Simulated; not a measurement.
# ZrS2: the cell at several levels of theory

How does the equilibrium cell of ZrS2 (1T monolayer) depend on the functional? It is relaxed with PBE, r2SCAN, PBEsol, LDA and HSE06. This is a trial cell built on a prototype, not taken from a measured structure, and it needn't be the compound's ground state.

Code: an electronic-structure code. PAW datasets, plane waves, zero pressure. The cell comes from a prototype generator: it can be a known phase or a hypothetical one. Spin polarisation is off.

### Step 1. The cell

The sheet's in-plane cell has a = 4.083 Å, b = 4.083 Å (γ = 120.0°), and its outermost atoms lie 3.32 Å apart along the normal. Zr has 6 S at 2.88 Å; S has 3 Zr at 2.88 Å.

The structure in full:

```
CELL_PARAMETERS angstrom
4.08339 0.00000 0.00000
-2.04169 3.53632 0.00000
0.00000 0.00000 18.00000
ATOMIC_POSITIONS crystal
Zr 0.00000 0.00000 0.50000
S 0.33333 0.66667 0.59218
S 0.66667 0.33333 0.40782
```
Two periodic directions, a and b.

### Step 2. PBE: cell and atoms

Contents of input.yaml:

```yaml
crystal:
  lattice:
    - [4.0833875, 0.0, 0.0]
    - [-2.04169375, 3.5363173085, 0.0]
    - [0.0, 0.0, 18.0]
  atoms:
    - { symbol: Zr, position: [0.0, 0.0, 0.5] }
    - { symbol: S, position: [0.3333333333, 0.6666666667, 0.5921797569] }
    - { symbol: S, position: [0.6666666667, 0.3333333333, 0.4078202431] }
  periodic: [true, true, false]
kpoints:
  mp_grid: { grid: [6, 6, 1] }
hamiltonian:
  xc: pbe
scf:
  occupations: { method: fermi_dirac, width: 0.02 }
relax:
  f_tol: 0.005
  cell: {}
output:
  write_density: true
  write_potential: true
  elf: true
  volumetric_format: npy
```

Output:

```text
Warning: crystal.periodic: the lattice vector that does not repeat stood 0.000° off the slab's normal, 18.000 Å along it as the deck builds it. The run solves the slab on a vector along the normal, 30.437 Å long, with every atom where it was (on the deck's vector they left 14.68 Å outside them, and the widest stretch free of ions among them is 1.66 Å). A fractional position that the run reports is one of the run's cell, which starts as this one, and not of the deck's: it goes into a deck with that cell's vectors. The slab on that cell runs as it stands in a deck that lists each atom with its symbol and moment, types crystal.periodic and leaves out crystal.checkpoint, crystal.saddle_side, crystal.structure_sha256, crystal.space_group, crystal.setting, crystal.reduce_to_primitive, crystal.supercell, crystal.defects and each atom's wyckoff. Where those keys changed the vectors of the plane, lay the indices of each lattice_plane and lattice_line anew on these rows. Along the normal they count this vector already. An outside_sphere can name other atoms there (type this run's as sites). In the order of the run's atom list the slab is: crystal.lattice: [[4.0833875, 0.0, 0.0], [-2.04169375, 3.5363173085, 0.0], [0.0, -0.0, 30.4369424968]]; position: [0.0, 0.0, 0.2956933010254305]; position: [0.33333333330000003, 0.6666666667000001, 0.3502071742363959]; position: [0.6666666667000001, 0.33333333330000003, 0.24117942781446505];
crystal.periodic: the lattice vector that does not repeat stood 0.000° off the slab's normal, 18.000 Å along it as the deck builds it. The run solves the slab on a vector along the normal, 30.437 Å long, with every atom where it was (on the deck's vector they left 14.68 Å outside them, and the widest stretch free of ions among them is 1.66 Å). A fractional position that the run reports is one of the run's cell, which starts as this one, and not of the deck's: it goes into a deck with that cell's vectors. The slab on that cell runs as it stands in a deck that lists each atom with its symbol and moment, types crystal.periodic and leaves out crystal.checkpoint, crystal.saddle_side, crystal.structure_sha256, crystal.space_group, crystal.setting, crystal.reduce_to_primitive, crystal.supercell, crystal.defects and each atom's wyckoff. Where those keys changed the vectors of the plane, lay the indices of each lattice_plane and lattice_line anew on these rows. Along the normal they count this vector already. An outside_sphere can name other atoms there (type this run's as sites). In the order of the run's atom list the slab is: crystal.lattice: [[4.0833875, 0.0, 0.0], [-2.04169375, 3.5363173085, 0.0], [0.0, -0.0, 30.4369424968]]; position: [0.0, 0.0, 0.2956933010254305]; position: [0.33333333330000003, 0.6666666667000001, 0.3502071742363959]; position: [0.6666666667000001, 0.33333333330000003, 0.24117942781446505];
Engine: dft, x86_64-unknown-linux-gnu
Pseudopotentials: kind: paw
Pseudopotential: Zr, paw, valence charge 12, recommended cutoff 420 eV (normal), Zr.paw
Pseudopotential: S, paw, valence charge 6, recommended cutoff 420 eV (normal), S.paw
Functional definition: PBE
  parameter kappa = 0.804
  parameter beta = 0.06672455060314922
  exchange = pbe_x(kappa = kappa, mu = beta*pi^2/3)
  correlation = pbe_c(beta = beta)
Crystal: 3 atoms, lattice volume = 439.514 Å³
Basis set: ecut = 420 eV, 8585 PW (Γ), exchange–correlation on 60×60×432 points (8 copies of the dense FFT grid, shifted against one another)
Bands: 16, of which v1, the nominal top of the filled ones, is band 12 counted from 1 (11 counted from 0)
Symmetry: 12 space group operations
Space group: P-3m1 (ITA 164), of the structure as read, at distance tolerance 7.6e-5 Å
k-points: 7 of 36
Non-local potential: Zr, projectors of the file, l = 0: 3, l = 1: 2, l = 2: 2, l = 3: 2
Non-local potential: S, projectors of the file, l = 0: 2, l = 1: 2, l = 2: 2
PAW form: soft (Blöchl's): semilocal exchange-correlation on the pseudo side does not see the compensation charge
PAW one-centre angular grid: Zr, 590 points (default); XC on 64 Gauss nodes
PAW one-centre angular grid: S, 110 points (default); XC on 64 Gauss nodes
Initial density: superposition of atomic densities (neutral atoms: chi_scale 0, normalization atom), corrected by the library's trained network
Initial wavefunctions: pseudopotential atomic-orbital guess
Functional: x = pbe(κ = 0.804, μ = 0.2195149727645171), c = pbe(β = 0.06672455060314922)
SCF iter   1: F=—  HF=-5990.882963 eV  |F-HF|=—  |Δ(HF+E_count)|=         —  Δρ=1.32e-3  dr2=2.00e-2  ethr=1.77e-3  ⟨swp⟩=12.9  Hψ=911  notcnv=0
preconditioner: auto → none  [insulator: Δε(μ)=0.990 eV  Ē_g=6.063 eV  σ=0.020 eV  W_gap=1.00  n_scr=16 (ndim 8)  ℏωp=7.1 eV  f_vac=0.768  D(μ)=0.00/eV (n_scr^D=0)  ε∞_Penn≈2.4]
SCF iter   2: F=—  HF=-5990.893084 eV  |F-HF|=—  |Δ(HF+E_count)|=   1.01e-2  Δρ=2.11e-3  dr2=7.49e-2  ethr=8.35e-5  ⟨swp⟩=4.6  Hψ=341  notcnv=0
SCF iter   3: F=—  HF=-5990.881682 eV  |F-HF|=—  |Δ(HF+E_count)|=   1.14e-2  Δρ=3.20e-4  dr2=3.12e-4  ethr=8.35e-5  ⟨swp⟩=3.0  Hψ=198  notcnv=0
SCF iter   4: F=—  HF=-5990.882504 eV  |F-HF|=—  |Δ(HF+E_count)|=   8.23e-4  Δρ=6.07e-5  dr2=2.54e-5  ethr=1.30e-6  ⟨swp⟩=3.3  Hψ=241  notcnv=0
SCF iter   5: F=—  HF=-5990.882602 eV  |F-HF|=—  |Δ(HF+E_count)|=   9.78e-5  Δρ=1.55e-5  dr2=2.17e-6  ethr=1.06e-7  ⟨swp⟩=2.4  Hψ=195  notcnv=0
SCF iter   6: F=-5990.882602 eV  HF=-5990.882602 eV  |F-HF|=8.82e-8  |Δ(HF+E_count)|=   2.79e-7  Δρ=4.26e-6  dr2=6.43e-8  ethr=4.17e-10  ⟨swp⟩=12.4  Hψ=1152  notcnv=0
SCF 1 converged in 6 iterations: F = -5990.882602 eV  dr2 = 6.43e-8
relax step   1: F+E_penalty+E_count = -5990.88260224 eV  Δ(F+E_penalty+E_count) = +0.000e0 eV  max|allowed force component| = 2.607e0 eV/Å  Δτ_max = 0.0000 Å  P = -10.346 N/m  Ω = 439.514 Å³  fix = [c, alpha, beta]  reactions: c -0.000 N/m  (6 SCF iters, dr2 threshold 1.00e-7 eV, accepted)
Crystal: 3 atoms, lattice volume = 429.037 Å³
Basis set: ecut = 420 eV, 8429 PW (Γ), exchange–correlation on 60×60×432 points (8 copies of the dense FFT grid, shifted against one another)
Initial density: handed on by an earlier stage of this run
Initial wavefunctions: those handed on with the density
iter 1 solved again at ethr=7.87e-4 eV; its pass at ethr=3.10e-3 eV (dr2=1.89e-1 eV) is discarded
SCF iter   1: F=—  HF=-5991.930809 eV  |F-HF|=—  |Δ(HF+E_count)|=         —  Δρ=3.71e-3  dr2=2.20e-1  ethr=7.87e-4  ⟨swp⟩=2.0  Hψ=987  notcnv=0
eigensolver tolerance schedule calibrated: the retry pair's looser diagonalisation under-reported the residual by θ = 0.14 (0.24/decade); ethr = c·dr2/N_el runs at the constant in force after the calibration composes with the one it found (an armed cap, an earlier calibration), c = 1.8e-2
preconditioner: auto → none  [insulator: Δε(μ)=1.374 eV  Ē_g=6.538 eV  σ=0.020 eV  W_gap=1.00  n_scr=16 (ndim 8)  ℏωp=7.2 eV  f_vac=0.778  D(μ)=0.00/eV (n_scr^D=0)  ε∞_Penn≈2.2]
SCF iter   2: F=—  HF=-5991.947117 eV  |F-HF|=—  |Δ(HF+E_count)|=   1.63e-2  Δρ=4.69e-3  dr2=3.30e-1  ethr=1.61e-4  ⟨swp⟩=4.6  Hψ=340  notcnv=0
SCF iter   3: F=—  HF=-5991.883664 eV  |F-HF|=—  |Δ(HF+E_count)|=   6.35e-2  Δρ=1.10e-3  dr2=4.06e-3  ethr=1.61e-4  ⟨swp⟩=4.3  Hψ=295  notcnv=0
SCF iter   4: F=—  HF=-5991.883233 eV  |F-HF|=—  |Δ(HF+E_count)|=   4.32e-4  Δρ=4.02e-4  dr2=4.08e-4  ethr=2.96e-6  ⟨swp⟩=3.4  Hψ=318  notcnv=0
SCF iter   5: F=—  HF=-5991.883373 eV  |F-HF|=—  |Δ(HF+E_count)|=   1.40e-4  Δρ=6.67e-5  dr2=1.14e-5  ethr=2.98e-7  ⟨swp⟩=3.3  Hψ=233  notcnv=0
SCF iter   6: F=-5991.883310 eV  HF=-5991.883311 eV  |F-HF|=1.44e-7  |Δ(HF+E_count)|=   6.26e-5  Δρ=6.94e-6  dr2=2.35e-7  ethr=2.19e-10  ⟨swp⟩=12.4  Hψ=1180  notcnv=0
SCF 2 converged in 6 iterations: F = -5991.883310 eV  dr2 = 2.35e-7
relax step   2: F+E_penalty+E_count = -5991.88331039 eV  Δ(F+E_penalty+E_count) = -1.001e0 eV  max|allowed force component| = 1.390e0 eV/Å  Δτ_max = 0.1954 Å  P = -8.601 N/m  Ω = 429.037 Å³  energy of the carried Pulay correction = +8.556e-5 eV  fix = [c, alpha, beta]  reactions: c -0.000 N/m  (6 SCF iters, dr2 threshold 3.00e-7 eV, accepted)
Crystal: 3 atoms, lattice volume = 387.740 Å³
Basis set: ecut = 420 eV, 7553 PW (Γ), exchange–correlation on 60×60×432 points (8 copies of the dense FFT grid, shifted against one another)
iter 1 solved again at ethr=1.79e-3 eV; its pass at ethr=3.10e-3 eV (dr2=4.29e-1 eV) is discarded
SCF iter   1: F=—  HF=-5992.577196 eV  |F-HF|=—  |Δ(HF+E_count)|=         —  Δρ=5.18e-3  dr2=4.34e-1  ethr=1.79e-3  ⟨swp⟩=1.0  Hψ=1050  notcnv=0
preconditioner: auto → none  [insulator: Δε(μ)=1.400 eV  Ē_g=7.451 eV  σ=0.020 eV  W_gap=1.00  n_scr=16 (ndim 8)  ℏωp=7.5 eV  f_vac=0.785  D(μ)=0.00/eV (n_scr^D=0)  ε∞_Penn≈2.0]
SCF iter   2: F=—  HF=-5992.559966 eV  |F-HF|=—  |Δ(HF+E_count)|=   1.72e-2  Δρ=5.30e-3  dr2=3.77e-1  ethr=1.79e-3  ⟨swp⟩=4.0  Hψ=248  notcnv=0
SCF iter   3: F=—  HF=-5992.473408 eV  |F-HF|=—  |Δ(HF+E_count)|=   8.66e-2  Δρ=9.29e-4  dr2=2.54e-3  ethr=1.57e-3  ⟨swp⟩=3.3  Hψ=249  notcnv=0
SCF iter   4: F=—  HF=-5992.473047 eV  |F-HF|=—  |Δ(HF+E_count)|=   3.61e-4  Δρ=4.31e-4  dr2=3.83e-4  ethr=1.06e-5  ⟨swp⟩=3.4  Hψ=295  notcnv=0
SCF iter   5: F=—  HF=-5992.473186 eV  |F-HF|=—  |Δ(HF+E_count)|=   1.39e-4  Δρ=6.80e-5  dr2=2.27e-5  ethr=1.60e-6  ⟨swp⟩=2.9  Hψ=194  notcnv=0
SCF iter   6: F=—  HF=-5992.473294 eV  |F-HF|=—  |Δ(HF+E_count)|=   1.08e-4  Δρ=1.93e-5  dr2=1.16e-6  ethr=9.44e-8  ⟨swp⟩=3.3  Hψ=243  notcnv=0
SCF iter   7: F=-5992.473294 eV  HF=-5992.473294 eV  |F-HF|=1.52e-8  |Δ(HF+E_count)|=   2.72e-7  Δρ=4.95e-6  dr2=5.36e-8  ethr=1.25e-9  ⟨swp⟩=14.9  Hψ=1104  notcnv=0
SCF 3 converged in 7 iterations: F = -5992.473294 eV  dr2 = 5.36e-8
relax step   3: F+E_penalty+E_count = -5992.47329410 eV  Δ(F+E_penalty+E_count) = -5.900e-1 eV  max|allowed force component| = 8.126e-1 eV/Å  Δτ_max = 0.1736 Å  P = -0.875 N/m  Ω = 387.740 Å³  energy of the carried Pulay correction = +4.439e-4 eV  fix = [c, alpha, beta]  reactions: c -0.000 N/m  (7 SCF iters, dr2 threshold 3.00e-7 eV, accepted)
[... 12 lines left out ...]
relax step   4: F+E_penalty+E_count = -5992.60870764 eV  Δ(F+E_penalty+E_count) = -1.354e-1 eV  max|allowed force component| = 1.692e-1 eV/Å  Δτ_max = 0.1033 Å  P = -1.251 N/m  Ω = 373.254 Å³  energy of the carried Pulay correction = +5.783e-4 eV  fix = [c, alpha, beta]  reactions: c -0.000 N/m  (7 SCF iters, dr2 threshold 3.00e-7 eV, accepted)
[... 12 lines left out ...]
relax step   5: F+E_penalty+E_count = -5992.63431677 eV  Δ(F+E_penalty+E_count) = -2.561e-2 eV  max|allowed force component| = 4.253e-2 eV/Å  Δτ_max = 0.0668 Å  P = +0.498 N/m  Ω = 354.123 Å³  energy of the carried Pulay correction = +7.634e-4 eV  fix = [c, alpha, beta]  reactions: c +0.000 N/m  (6 SCF iters, dr2 threshold 3.00e-7 eV, accepted)
[... 11 lines left out ...]
relax step   6: F+E_penalty+E_count = -5992.63719461 eV  Δ(F+E_penalty+E_count) = -2.878e-3 eV  max|allowed force component| = 4.065e-3 eV/Å  Δτ_max = 0.0162 Å  P = -0.037 N/m  Ω = 359.091 Å³  energy of the carried Pulay correction = +7.144e-4 eV  fix = [c, alpha, beta]  reactions: c -0.000 N/m  (6 SCF iters, dr2 threshold 3.00e-7 eV, accepted)
Basis set: ecut = 420 eV, 7037 PW (Γ), exchange–correlation on 50×50×432 points (8 copies of the dense FFT grid, shifted against one another)
Initial wavefunctions: pseudopotential atomic-orbital guess (no wavefunctions were taken with the density)
iter 1 solved again at ethr=8.57e-8 eV; its pass at ethr=3.10e-3 eV (dr2=2.06e-5 eV) is discarded
SCF iter   1: F=—  HF=-5992.636493 eV  |F-HF|=—  |Δ(HF+E_count)|=         —  Δρ=4.90e-5  dr2=8.42e-7  ethr=8.57e-8  ⟨swp⟩=5.6  Hψ=1543  notcnv=0
preconditioner: auto → none  [insulator: Δε(μ)=1.216 eV  Ē_g=7.676 eV  σ=0.020 eV  W_gap=1.00  n_scr=16 (ndim 8)  ℏωp=7.8 eV  f_vac=0.777  D(μ)=0.00/eV (n_scr^D=0)  ε∞_Penn≈2.0]
SCF iter   2: F=—  HF=-5992.636464 eV  |F-HF|=—  |Δ(HF+E_count)|=   2.92e-5  Δρ=2.44e-5  dr2=1.97e-7  ethr=3.51e-9  ⟨swp⟩=2.7  Hψ=214  notcnv=0
SCF iter   3: F=—  HF=-5992.636465 eV  |F-HF|=—  |Δ(HF+E_count)|=   7.15e-7  Δρ=1.38e-6  dr2=8.64e-9  ethr=8.19e-10  ⟨swp⟩=2.4  Hψ=210  notcnv=0
SCF iter   4: F=—  HF=-5992.636465 eV  |F-HF|=—  |Δ(HF+E_count)|=  3.18e-11  Δρ=7.25e-7  dr2=7.08e-9  ethr=3.60e-11  ⟨swp⟩=3.9  Hψ=261  notcnv=0
SCF iter   5: F=—  HF=-5992.636465 eV  |F-HF|=—  |Δ(HF+E_count)|=   1.14e-9  Δρ=3.41e-7  dr2=5.02e-10  ethr=2.95e-11  ⟨swp⟩=2.1  Hψ=155  notcnv=0
SCF iter   6: F=—  HF=-5992.636465 eV  |F-HF|=—  |Δ(HF+E_count)|=  6.73e-11  Δρ=1.44e-7  dr2=6.02e-11  ethr=2.09e-12  ⟨swp⟩=3.3  Hψ=225  notcnv=0
SCF iter   7: F=-5992.636465 eV  HF=-5992.636465 eV  |F-HF|=3.64e-12  |Δ(HF+E_count)|=  2.91e-11  Δρ=2.17e-8  dr2=1.41e-12  ethr=1.00e-12  ⟨swp⟩=10.6  Hψ=796  notcnv=0
SCF 7 converged in 7 iterations: F = -5992.636465 eV  dr2 = 1.41e-12
relax step   7: F+E_penalty+E_count = -5992.63646499 eV  Δ(F+E_penalty+E_count) = +7.296e-4 eV  max|allowed force component| = 4.544e-3 eV/Å  Δτ_max = 0.0000 Å  P = -0.037 N/m  Ω = 359.091 Å³  fix = [c, alpha, beta]  reactions: c -0.000 N/m  stress off target by 3.74e-2 N/m on what of the cell is left free  SCF on the basis re-selected at this cell (its energy is not comparable with the rows above)  (7 SCF iters)
basis re-selected at this cell: Δ(F+E_penalty+E_count) = +7.296e-4 eV, ΔP = -0.000 N/m vs the last step (what re-selecting the basis moved, of the pressure what is left beyond the Pulay correction that the steps carried, after the strain that the cell walked since its last selection, with what the two solves' SCF thresholds leave and, on support functions, any second-order correction that the steps lacked; it is no measure of the basis error at this ecutwfc). The dense FFT grid was sized anew with the basis: this SCF ran on 25×25×216 points, the steps before it on 30×30×216, so part of this shift can come from that change (see relax.cell in the input reference). This SCF's stress stands 3.74e-2 N/m from its target on what of the cell is left free (relax.cell.stress_2d_tol is 5.00e-2 N/m) and its largest allowed force component is 4.54e-3 eV/Å (relax.f_tol is 5.00e-3 eV/Å): within both
SCF converged after 7 iterations
Free energy (F): -5992.636465 eV
Harris-Foulkes:  -5992.636465 eV  (|F-HF|=3.64e-12)
Internal energy: -5992.636465 eV  (E = F + TS)
E sigma→0 (E₀):  -5992.636465 eV
Fermi energy:    -5.871471 eV
--- Per-component energies (eV) ---
  E_band       = -485.824327
  E_kinetic    = 545.604554
  E_local      = -28713.034894  (includes V_loc(G=0)·N_el)
  E_nonlocal   = 134.461428
  E_hartree    = 14001.298934
  E_xc         = -356.421257
  E_vxc        = -366.325777  (∫ρ·V_xc dr)
  E_paw        = -4153.765986  (= ΣΔE_a)
  E_vpaw       = -89.127444  (= ΣTr[D̂ρ^β])
  E_aug_tail   = 0.000027  (compensation charges beyond the density's cutoff)
  E_ewald      = 12549.220729
  E_smearing   = -0.000000  (= −TS)
  E_closure    = 0.000000  (closes the sum)
  Σ components = -5992.636465   (vs F -5992.636465, Δ=0.00e0)
--- Forces (eV/Å), atoms counted from 1 ---
  atom   1  Zr     0.00000000     0.00000000     0.00000000
  atom   2  S      0.00000000    -0.00000000     0.00454388
  atom   3  S      0.00000000     0.00000000    -0.00454388
  max |Σ_I F_I| component: 1.85e-17 eV/Å
--- 2D stress c σ (N/m, compression-positive) ---
       -0.037360      -0.000000      -0.000000
       -0.000000      -0.037360       0.000000
       -0.000000       0.000000      -0.000000
  P = ½ c Tr σ = -0.0374 N/m
--- Band table (eV; the first three rows and the last of 7) ---
  k-point 0: bands = ["-55.3711", "-33.4248", "-33.2776", "-33.2776", "-18.8062", "-17.6578", "-10.1042", "-9.0827", "-9.0827", "-7.2423", "-6.4753", "-6.4753", "-4.7887", "-4.7887", "-3.8273", "-1.2361"]
  k-point 1: bands = ["-55.3668", "-33.4116", "-33.3398", "-33.2910", "-18.5454", "-17.6993", "-9.7906", "-9.4536", "-8.9335", "-7.8287", "-7.0316", "-6.8446", "-4.7582", "-4.0732", "-3.4892", "-1.9867"]
  k-point 2: bands = ["-55.3581", "-33.4623", "-33.3839", "-33.3176", "-18.0552", "-17.6976", "-10.0204", "-9.3819", "-8.7923", "-8.7586", "-7.4234", "-7.1894", "-5.0953", "-3.3556", "-3.0328", "-1.3298"]
  k-point 6: bands = ["-55.3516", "-33.4453", "-33.4453", "-33.3646", "-17.6702", "-17.6702", "-9.6273", "-9.6273", "-9.5048", "-8.2142", "-8.2142", "-7.9712", "-4.1073", "-3.3062", "-3.3062", "-1.1842"]
--- Relaxed structure (6 steps of the walk, 6 accepted, 1 SCFs on fresh bases) ---
  F+E_penalty+E_count = -5992.63646499 eV   max|allowed force component| = 4.544e-3 eV/Å   (the final SCF, on the basis selected at the relaxed cell)
  cell:  # Å, volume = 359.0910 Å³
    - [3.690935374058071, -1.1033133057791058e-33, -5.6054247644000655e-80]
    - [-1.8454676870290354, 3.196443797660909, 4.5381592618128446e-80]
    - [-4.178197421236238e-79, 1.4936922304481404e-79, 30.4369424968]
  atoms:
    - { symbol: Zr, position: [2.7127644515828903e-34, 1.5884591740766154e-34, 0.29569330102543057] }
    - { symbol: S, position: [0.3333333333333334, 0.6666666666666669, 0.3431423023502958] }
    - { symbol: S, position: [0.666666666666667, 0.3333333333333334, 0.2482442997005652] }
```

Wall time 6.7 s (1 × NVIDIA H100 80GB HBM3 with 2 threads of AMD EPYC 7R13 (Zen 3), shared host); peak host memory 1.4 GiB.

Ionic steps:

```csv
step,energy change (meV/atom),largest force (eV/Å),area (Å²/atom)
1,0.0,2.6068,4.813
2,-333.6,1.3898,4.699
3,-530.2,0.8126,4.246
4,-575.4,0.1692,4.088
5,-583.9,0.0425,3.878
6,-584.9,0.0041,3.933
7,-584.6,0.0045,3.933
```

The table lists every geometry solved, with passes on a fresh basis, whose energies don't compare exactly with the rows above.

```
                       before  after    change
                a (Å)   4.083  3.691   -9.61 %
       area (Å²/atom)   4.813  3.933  -18.30 %
shortest distance (Å)   2.883  2.574  -10.71 %
        thickness (Å)   3.318  2.888  -0.430 Å
```

Density in a lattice plane of the grid's cell (edges 3.69 and 30.44 Å, at 0.000 of the third edge), which holds Zr.

Ten even steps from ' ' (0.00 e/Å³) to '@' (3.12 e/Å³):
```
            
            
            
            
            
            
            
            
            
            
            
            
      ..    
@@@@      @@
      ..    
            
            
            
            
            
```
Columns run along the first of these edges and rows up along the second, over one cell in 6 and 20 even steps from the bottom left corner. Atoms in the plane (fractional): Zr at (0.00, 0.30).

ELF in the same plane.

Values, 12 rows by 6 columns:
```
0.00 0.00 0.00 0.00 0.00 0.00
0.00 0.00 0.00 0.00 0.00 0.00
0.00 0.00 0.00 0.00 0.00 0.00
0.00 0.00 0.00 0.00 0.00 0.00
0.00 0.00 0.00 0.00 0.00 0.00
0.00 0.00 0.00 0.00 0.00 0.00
0.00 0.00 0.02 0.04 0.02 0.00
0.08 0.12 0.66 0.77 0.66 0.12
0.04 0.17 0.72 0.79 0.72 0.17
0.00 0.00 0.01 0.02 0.01 0.00
0.00 0.00 0.00 0.00 0.00 0.00
0.00 0.00 0.00 0.00 0.00 0.00
```
Columns run along the first of these edges and rows up along the second, over one cell in 6 and 12 even steps from the bottom left corner. Atoms in the plane (fractional): Zr at (0.00, 0.30).

Both are smooth fields of the valence electrons: close to the nuclei they are not physical.

The highest ELF values outside the cores: 0.92 beside S, off the lines to its neighbours, 0.9 Å from S.

(Part 1 of 2 ends here.)
